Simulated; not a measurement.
# Si (P6/mmm): settings compared

One crystal, Si, is run at these levels: PBEsol, PBE; tasks: relaxation of cell and atoms, single point.

Program: an electronic-structure code. These are calculated values, not measurements. Logs are shortened: lines on timing, memory, paths and dates and some standing lists are left out, and cuts for length are marked.

## (1) The crystal as given

It takes space group P6/mmm (No. 191, hexagonal). The conventional cell has a = 4.121 Å, b = 4.121 Å, c = 2.655 Å, α = 90.00°, β = 90.00°, γ = 120.00°. Si (site symmetry -6m2) has 5 Si at 2.38 to 2.65 Å as nearest neighbours.

The cell was built by a generator and needn't be a form met in nature.

## (2) Relaxation of cell and atoms, PBEsol, target pressure 30 GPa, at which the enthalpy is minimised

Contents of input.yaml:

```yaml
crystal:
  lattice:
    - [4.12095, 0.0, 0.0]
    - [-2.06047, 3.56885, 0.0]
    - [0.0, 0.0, 2.65479]
  atoms:
    - { symbol: Si, position: [0.33333, 0.66667, 0.5] }
    - { symbol: Si, position: [0.66667, 0.33333, 0.5] }
hamiltonian:
  xc: pbesol
  pseudopotentials: { kind: paw }
kpoints:
  mp_grid: { grid: [8, 8, 10] }
scf:
  occupations: { method: fermi_dirac, width: 0.05 }
output:
  forces: true
  stress: true
  eigenvalues: true
  write_density: true
  write_potential: true
  elf: true
  volumetric_format: npy
relax:
  f_tol: 0.01
  max_steps: 40
  cell: { stress_tol: 0.05, p_target: 30.0 }
```

Potentials or basis: built-in PAW.

Launch:

```sh
> dft run input.yaml --threads 2 --pin off --max-ram 5632MiB --backend cpu --events-out ev --progress --plain --runs-dir out
```

Log:

```text
Warning: the atoms were moved onto the symmetric positions of the space group found under crystal.symmetry.tolerance 1.0e-5 (fractional; no operation is sought that the atoms, as they stand in a round, miss by more than twice it, and no atom is moved by as much as it), and the run uses the moved positions. Before a round's move an operation carried an atom to 4.12e-5 Å from where it should land, the largest such distance. Atom 0 (counting from 0) moved farthest, by 2.38e-5 Å; the longest move in fractions of the cell, of whichever atom, is 0.47 of the tolerance, in 1 round. To run the atoms as typed, lower crystal.symmetry.tolerance until the operations that they miss are no longer found, or set crystal.symmetry.detect: false (a key that needs symmetry detection or time reversal refuses this as the deck is read). The positions used, in the order of the run's atom list: position: [0.3333333333333333, 0.6666666666666666, 0.5]; position: [0.6666666666666666, 0.3333333333333333, 0.5]; The lattice was moved too: crystal.lattice keeps the space group found at crystal.symmetry.tolerance 1.0e-5 only nearly: the operation that it misses by the most changes a squared length by the fraction 2.80e-6. The run uses the lattice that is a stretch of the typed one, with no rotation, onto the one that keeps every operation to a double's rounding (on a very oblique basis the stretch itself rounds by more); the deck's lattice vector that moved farthest moved by 3.26e-6 Å. To run the lattice as typed, set crystal.symmetry.tolerance under 1.33e-7, the least fraction by which an operation that the lattice misses changes a squared length (the same key also sets how far an atom may lie from its image, so lowering it can lose operations that the atoms keep only within it), or set crystal.symmetry.detect: false, as for the atoms. crystal.lattice made exact, in Å and degrees: [[4.120951508198683, -2.8867513457604425e-6, 0.0], [-2.0604732540993416, 3.5688501372395285, 0.0], [0.0, 0.0, 2.65479]]. Pasted over the deck's crystal.lattice, beside positions in fractional coordinates, it runs the same cell (given as lengths and angles, that cell in the form's own orientation, a rigid turn of the misfit's size from the one run here, for which a checkpoint.post_process_only pass over this run's state can be refused: where this run relaxes nothing, give such a pass this deck's own crystal.lattice, as typed; behind a relaxation, as crystal.lattice, the state's own cell, identity.cell in its checkpoint.json), and a matrix so pasted ends this notice, except on a very skew basis of the lattice, where the rounding of the pasted numbers themselves can read as a misfit: the cell is then moved again, and that move is told again. The lattice as run is in this notice's lattice.as_run_ang field (Run.prep()["deck_notices"] in Python, the deck_notice line of an events file, deck_notices of dft run --dry-run=json, or deck_notices in record.json in the deck's checkpoint.write directory).
Warning: RAYON_NUM_THREADS=2 ignored (pool sized by the plan → 2); use --threads N
Engine: dft, aarch64-unknown-linux-gnu
Pseudopotentials: kind: paw
Pseudopotential: Si, paw, valence charge 4, recommended cutoff 420 eV (normal), Si.paw
Functional definition: PBEsol
  exchange = pbesol_x
  correlation = pbesol_c
Crystal: 2 atoms, lattice volume = 39.044 Å³
Basis set: ecut = 420 eV, 765 PW (Γ), exchange–correlation on 60×60×36 points (8 copies of the dense FFT grid, shifted against one another)
Bands: 8, of which v1, the nominal top of the filled ones, is band 4 counted from 1 (3 counted from 0)
Symmetry: 24 space group operations
Space group: P6/mmm (ITA 191), of the structure as read, at distance tolerance 3.4e-5 Å
k-points: 60 of 640
Non-local potential: Si, projectors of the file, l = 0: 2, l = 1: 2, l = 2: 2
PAW form: soft (Blöchl's): semilocal exchange-correlation on the pseudo side does not see the compensation charge
PAW frozen core: Si, regenerated for the run's functional, and the local potential with it (the file was generated under x = pbe(κ = 0.804, μ = 0.2195149727645171), c = pbe(β = 0.06672455060314922))
PAW one-centre angular grid: Si, 110 points (default); XC on 64 Gauss nodes
Initial density: superposition of atomic densities (neutral atoms: chi_scale 0, normalization atom), corrected by the library's trained network
Initial wavefunctions: pseudopotential atomic-orbital guess
Functional: x = pbesol(κ = 0.804, μ = 0.12345679012345678), c = pbesol(β = 0.046)
SCF iter   1: F=—  HF=-1242.290801 eV  |F-HF|=—  |Δ(HF+E_count)|=         —  Δρ=4.51e-3  dr2=9.18e-3  ethr=1.77e-3  ⟨swp⟩=6.0  Hψ=4130  notcnv=0
preconditioner: auto → none  [insulator: Δε(μ)=0.167 eV  Ē_g=9.317 eV  σ=0.050 eV  W_gap=0.61  n_scr=6 (ndim 8)  ℏωp=16.8 eV  f_vac=0.000  D(μ)=0.73/eV (n_scr^D=6)  ε∞_Penn≈4.3]
SCF iter   2: F=—  HF=-1242.288327 eV  |F-HF|=—  |Δ(HF+E_count)|=   2.47e-3  Δρ=1.73e-3  dr2=1.13e-3  ethr=1.15e-4  ⟨swp⟩=1.3  Hψ=987  notcnv=0
SCF iter   3: F=—  HF=-1242.288179 eV  |F-HF|=—  |Δ(HF+E_count)|=   1.48e-4  Δρ=1.97e-4  dr2=9.82e-6  ethr=1.41e-5  ⟨swp⟩=2.3  Hψ=708  notcnv=0
SCF iter   4: F=—  HF=-1242.288204 eV  |F-HF|=—  |Δ(HF+E_count)|=   2.50e-5  Δρ=3.33e-5  dr2=3.41e-7  ethr=1.23e-7  ⟨swp⟩=2.6  Hψ=723  notcnv=0
iter 5 did not close the SCF: its close was put off for the readings that it lacked (scf_convergence_deferred on its scf_iter line)
SCF iter   5: F=-1242.288204 eV  HF=-1242.288204 eV  |F-HF|=3.17e-9  |Δ(HF+E_count)|=   1.30e-7  Δρ=5.31e-6  dr2=1.01e-8  ethr=4.27e-9  ⟨swp⟩=2.2  Hψ=663  notcnv=0
SCF iter   6: F=-1242.288204 eV  HF=-1242.288204 eV  |F-HF|=8.50e-11  |Δ(HF+E_count)|=   5.07e-9  Δρ=4.57e-7  dr2=6.97e-11  ethr=1.27e-10  ⟨swp⟩=5.9  Hψ=2546  notcnv=0
SCF 1 converged in 6 iterations: F = -1242.288204 eV  dr2 = 6.97e-11
relax step   1: F+E_penalty+E_count = -1242.28820383 eV  Δ(F+E_penalty+E_count) = +0.000e0 eV  max|allowed force component| = 7.401e-17 eV/Å  Δτ_max = 0.0000 Å  P = -1.876 GPa  Ω = 39.044 Å³  (6 SCF iters, dr2 threshold 1.00e-7 eV, accepted)
Crystal: 2 atoms, lattice volume = 34.443 Å³
Basis set: ecut = 420 eV, 693 PW (Γ), exchange–correlation on 60×60×36 points (8 copies of the dense FFT grid, shifted against one another)
Initial density: handed on by an earlier stage of this run
Initial wavefunctions: those handed on with the density
[... 32 lines left out ...]
Crystal: 2 atoms, lattice volume = 30.727 Å³
iter 1 solved again at ethr=3.43e-8 eV; its pass at ethr=3.10e-3 eV (dr2=2.74e-6 eV) is discarded
SCF iter   1: F=—  HF=-1241.714397 eV  |F-HF|=—  |Δ(HF+E_count)|=         —  Δρ=1.03e-4  dr2=3.05e-6  ethr=3.43e-8  ⟨swp⟩=2.1  Hψ=4177  notcnv=0
preconditioner: auto → none  [metal: Δε(μ)=0.024 eV  Ē_g=10.551 eV  σ=0.050 eV  W_gap=0.12  n_scr=6 (ndim 8)  ℏωp=18.9 eV  f_vac=0.000  D(μ)=0.82/eV (n_scr^D=6)]
SCF iter   2: F=—  HF=-1241.714376 eV  |F-HF|=—  |Δ(HF+E_count)|=   2.10e-5  Δρ=3.61e-5  dr2=3.46e-7  ethr=3.43e-8  ⟨swp⟩=1.3  Hψ=523  notcnv=0
SCF iter   3: F=-1241.714375 eV  HF=-1241.714375 eV  |F-HF|=9.14e-10  |Δ(HF+E_count)|=   1.41e-7  Δρ=2.20e-6  dr2=1.51e-9  ethr=1.34e-9  ⟨swp⟩=8.3  Hψ=2397  notcnv=0
SCF 5 converged in 3 iterations: F = -1241.714375 eV  dr2 = 1.51e-9
relax step   5: F+E_penalty+E_count = -1241.71437537 eV  Δ(F+E_penalty+E_count) = +3.827e-3 eV  max|allowed force component| = 1.850e-17 eV/Å  Δτ_max = 0.0000 Å  P = +29.999 GPa  Ω = 30.727 Å³  energy of the carried Pulay correction = +1.403e-3 eV  (3 SCF iters, dr2 threshold 1.07e-7 eV, accepted)
Basis set: ecut = 420 eV, 609 PW (Γ), exchange–correlation on 54×54×36 points (8 copies of the dense FFT grid, shifted against one another)
Initial wavefunctions: pseudopotential atomic-orbital guess (no wavefunctions were taken with the density)
iter 1 solved again at ethr=4.57e-8 eV; its pass at ethr=3.10e-3 eV (dr2=3.65e-6 eV) is discarded
SCF iter   1: F=—  HF=-1241.713903 eV  |F-HF|=—  |Δ(HF+E_count)|=         —  Δρ=7.21e-5  dr2=1.14e-7  ethr=4.57e-8  ⟨swp⟩=3.2  Hψ=5604  notcnv=0
SCF iter   2: F=—  HF=-1241.713903 eV  |F-HF|=—  |Δ(HF+E_count)|=   2.65e-8  Δρ=3.62e-5  dr2=2.87e-8  ethr=1.42e-9  ⟨swp⟩=2.1  Hψ=717  notcnv=0
SCF iter   3: F=—  HF=-1241.713903 eV  |F-HF|=—  |Δ(HF+E_count)|=   2.27e-7  Δρ=8.11e-7  dr2=1.77e-10  ethr=3.59e-10  ⟨swp⟩=2.0  Hψ=723  notcnv=0
SCF iter   4: F=-1241.713903 eV  HF=-1241.713903 eV  |F-HF|=6.82e-13  |Δ(HF+E_count)|=  4.21e-11  Δρ=2.51e-7  dr2=1.00e-11  ethr=1.00e-12  ⟨swp⟩=6.3  Hψ=2154  notcnv=0
SCF 6 converged in 4 iterations: F = -1241.713903 eV  dr2 = 1.00e-11
relax step   6: F+E_penalty+E_count = -1241.71390342 eV  Δ(F+E_penalty+E_count) = +4.720e-4 eV  max|allowed force component| = 7.401e-17 eV/Å  Δτ_max = 0.0000 Å  P = +29.973 GPa  Ω = 30.727 Å³  stress off target by 4.42e-2 GPa  SCF on the basis re-selected at this cell (its energy is not comparable with the rows above)  (4 SCF iters)
basis re-selected at this cell: Δ(F+E_penalty+E_count) = +4.720e-4 eV, ΔP = -0.026 GPa vs the last step (what re-selecting the basis moved, of the pressure what is left beyond the Pulay correction that the steps carried, after the strain that the cell walked since its last selection, with what the two solves' SCF thresholds leave and, on support functions, any second-order correction that the steps lacked; it is no measure of the basis error at this ecutwfc). The dense FFT grid was sized anew with the basis: this SCF ran on 27×27×18 points, the steps before it on 30×30×18, so part of this shift can come from that change (see relax.cell in the input reference). This SCF's stress stands 4.42e-2 GPa from its target on what of the cell is left free (relax.cell.stress_tol is 5.00e-2 GPa) and its largest allowed force component is 7.40e-17 eV/Å (relax.f_tol is 1.00e-2 eV/Å): within both
SCF converged after 4 iterations
Free energy (F): -1241.713903 eV
Harris-Foulkes:  -1241.713903 eV  (|F-HF|=6.82e-13)
Internal energy: -1241.707585 eV  (E = F + TS)
E sigma→0 (E₀):  -1241.710744 eV
Entropy (-TS):   -0.006318 eV (-3.159 meV/atom)
Fermi energy:    9.206500 eV
--- Per-component energies (eV) ---
  E_band       = 27.797133
  E_kinetic    = 88.653604
  E_local      = -35.101956  (includes V_loc(G=0)·N_el)
  E_nonlocal   = 54.987092
  E_hartree    = 11.450319
  E_xc         = -113.268973
  E_vxc        = -98.580246  (∫ρ·V_xc dr)
  E_paw        = -998.123892  (= ΣΔE_a)
  E_vpaw       = -5.062002  (= ΣTr[D̂ρ^β])
  E_aug_tail   = 0.000014  (compensation charges beyond the density's cutoff)
  E_ewald      = -250.366914
  E_core_change = 0.063121  (= ΣΔE_core)
  E_smearing   = -0.006318  (= −TS)
  E_closure    = 0.000000  (closes the sum)
  Σ components = -1241.713903   (vs F -1241.713903, Δ=0.00e0)
--- Forces (eV/Å), atoms counted from 1 ---
  atom   1  Si     0.00000000    -0.00000000     0.00000000
  atom   2  Si    -0.00000000     0.00000000     0.00000000
  max |Σ_I F_I| component: 0.00e0 eV/Å
--- Stress (GPa, compression-positive) ---
       29.955777       0.000000       0.000000
        0.000000      29.955777       0.000000
        0.000000       0.000000      30.007947
  P = ⅓ Tr σ = 29.9732 GPa (299.732 kbar)
--- Band table (eV; the first three rows and the last of 60) ---
  k-point 0: bands = ["-4.8704", "5.7511", "5.7511", "7.0723", "10.0656", "10.0656", "14.5294", "17.6986"]
  k-point 1: bands = ["-4.6276", "5.9599", "5.9599", "7.2934", "10.2876", "10.2876", "13.2779", "16.0727"]
  k-point 2: bands = ["-3.9029", "6.5771", "6.5771", "7.9395", "9.9967", "10.9450", "10.9450", "16.4781"]
  k-point 59: bands = ["3.2972", "4.1166", "4.4159", "5.2748", "6.7438", "10.5727", "15.8410", "18.0795"]
--- Relaxed structure (5 steps of the walk, 5 accepted, 1 SCFs on fresh bases) ---
  F+E_penalty+E_count = -1241.71390342 eV   max|allowed force component| = 7.401e-17 eV/Å   (the final SCF, on the basis selected at the relaxed cell)
  cell:  # Å, volume = 30.7270 Å³
    - [3.8228036988906857, -2.677897010028543e-6, 0.0]
    - [-1.9113995303185034, 3.3106464558689566, 0.0]
    - [0.0, 0.0, 2.427867961355355]
  atoms:
    - { symbol: Si, position: [0.33333333333333326, 0.6666666666666666, 0.4999999999999999] }
    - { symbol: Si, position: [0.6666666666666665, 0.3333333333333333, 0.4999999999999999] }
```

Wall time 5.2 s (2 threads of Arm Neoverse V1, shared host); peak memory 0.29 GiB.

Results:

```yaml
Free_energy: -1241.7139 eV
Relaxed_volume: 15.36 Å³/atom
Relaxed_cell: a = 3.823 Å, b = 3.823 Å, c = 2.428 Å, α = 90.00°, β = 90.00°, γ = 120.00°
Space_group_after_relaxing_to_0.05_Å: P6/mmm (No. 191)
Energy_change_on_relaxing_the_enthalpy_is_what_falls: +287.2 meV/atom
Ionic_steps: 6
Pressure_after_relaxing: 30.0 GPa
Band_gap_on_the_k_mesh: none (metal or under the smearing width)
```

The path:
| step | energy change (eV) | largest force (eV/Å) | volume (Å³) |
| --- | --- | --- | --- |
| 1 | 0.0000 | 0.0000 | 39.04 |
| 2 | 0.1141 | 0.0000 | 34.44 |
| 3 | 0.7946 | 0.0000 | 29.67 |
| 4 | 0.5700 | 0.0000 | 30.75 |
| 5 | 0.5738 | 0.0000 | 30.73 |
| 6 | 0.5743 | 0.0000 | 30.73 |

Final structure:
```
CELL_PARAMETERS angstrom
3.82280 0.00000 0.00000
-1.91140 3.31065 0.00000
0.00000 0.00000 2.42787
ATOMIC_POSITIONS crystal
Si 0.33333 0.66667 0.50000
Si 0.66667 0.33333 0.50000
```

Caveat: the volume moved by over 15 %; the plane-wave basis is chosen anew once the cell has moved, so the energies of steps on either side of that aren't comparable; the PAW data sets come from PBE, with cores solved anew for the run's functional, which leaves a small shift of forces and pressure.

## (3) Single point, PBE

Changes to input.yaml since step 2:

```diff
@@ -9,3 +9,3 @@
 hamiltonian:
-  xc: pbesol
+  xc: pbe
   pseudopotentials: { kind: paw }
@@ -14,3 +14,3 @@
 scf:
-  occupations: { method: fermi_dirac, width: 0.05 }
+  occupations: { method: gaussian, width: 0.011 }
 output:
@@ -23,5 +23 @@
   volumetric_format: npy
-relax:
-  f_tol: 0.01
-  max_steps: 40
-  cell: { stress_tol: 0.05, p_target: 30.0 }
```

Potentials or basis: built-in PAW.

Launch:

```sh
> dft run input.yaml --threads 2 --pin off --max-ram 5632MiB --backend cpu --events-out ev --progress --plain --runs-dir out
```

Wall time 1 s (2 threads of Arm Neoverse V1, shared host); peak memory 0.28 GiB.

Results (log left out):

```yaml
Free_energy: -1270.8560 eV
Pressure: 0.0 GPa
Band_gap_on_the_k_mesh: none (metal or under the smearing width)
```

Stress tensor (GPa, compression positive):
```
 0.28  0.00  0.00
 0.00  0.28  0.00
 0.00  0.00 -0.47
```

Levels at points of the mesh, in eV from the Fermi level:
```tsv
k point	band 2	band 3	band 4	band 5	band 6	band 7
(0.00, 0.00, 0.00)	-2.82	-2.82	-2.70	1.30	1.30	5.62
(0.00, 0.00, -0.50)	-5.84	-0.13	-0.13	1.26	3.20	4.34
(0.00, -0.50, 0.00)	-8.75	-4.00	-1.25	6.21	7.09	7.18
(0.00, -0.50, -0.50)	-4.95	-4.20	-2.55	-1.16	2.94	3.95
```

[end of part 1 of 2]
